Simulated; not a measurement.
# Be2CdS3 polymorphs, one row open

Level of theory: DFT PBE, scalar-relativistic, plane waves, PAW. Settings: cutoff 420 eV, Γ-centred meshes spaced at most about 0.3 Å⁻¹, and about 0.25 Å⁻¹ or finer for metals (2π included), Gaussian smearing. No spin polarisation.

All energies are static (0 K, no zero-point motion). Rows are sorted by volume; energies count from the lowest form computed. Coordination counts S atoms around Be and Cd (those within 1.25 times the shortest such distance or 1.15 times the sum of covalent radii). The table shows 5 of 13 forms computed.

| row | form | source | atoms | coordination | V (Å³/atom) | gap on mesh (eV) | ΔE (meV/atom) |
| --- | --- | --- | --- | --- | --- | --- | --- |
| 1 | Cmc2_1 | invented | 12 | Be 4, Cd 4 | 17.5 | 3.08 | 0 |
| 2 | Cc | invented | 12 | Be 4, Cd 4 | 17.6 | 3.02 | 27 |
| 3 | I-4m2 | invented | 6 | Be 4, Cd 4 | 17.8 | 2.58 | 50 |
| 4 | Cmc2_1 | invented | 12 | Be 4, Cd 4 | 18.0 | 2.50 | 65 |
| 5 | P1 | invented | 12 | Be 4, Cd 4 | 21.8 | 0 | ? |

The cell of row 5:

Space group P1 (No. 1). a = 3.599 Å, b = 3.599 Å, c = 20.252 Å, α = 90.25°, β = 93.10°, γ = 90.00°
| atom | site | symmetry | x | y | z |
| --- | --- | --- | --- | --- | --- |
| Be | 1a | 1 | 0.4683 | 0.0922 | 0.2448 |
| Be | 1a | 1 | 0.3161 | 0.0665 | 0.7633 |
| Be | 1a | 1 | 0.9684 | 0.5923 | 0.2447 |
| Be | 1a | 1 | 0.8160 | 0.5666 | 0.7633 |
| Cd | 1a | 1 | 0.8874 | 0.0751 | 0.9984 |
| Cd | 1a | 1 | 0.5423 | 0.6075 | 0.4808 |
| S | 1a | 1 | 0.3887 | 0.5753 | 0.0026 |
| S | 1a | 1 | 0.0438 | 0.1075 | 0.4858 |
| S | 1a | 1 | 0.9506 | 0.0908 | 0.1868 |
| S | 1a | 1 | 0.2983 | 0.5649 | 0.7052 |
| S | 1a | 1 | 0.4861 | 0.5938 | 0.3029 |
| S | 1a | 1 | 0.8340 | 0.0678 | 0.8215 |

Q: Estimate the missing energy, and say where the row ranks.

A: 215 meV/atom, which puts it above row 4, the highest in the table. Counting S atoms around Be and Cd, row 5 and the lowest form (row 1) both have Be 4, Cd 4.

An observed structure of this formula, if there is one, may be missing.

No dispersion correction is applied, so the spacing and binding between layers, chains or molecules are poorly described (P1), and this can change margins and order among such cells. Kohn–Sham gaps at this level usually fall short of measured ones. The zero gap of P1 may come from the functional, which often closes small gaps. Cells relaxed within their symmetry can be saddle points. Some types were kept out of the candidates beforehand, so the set may lack a known form.
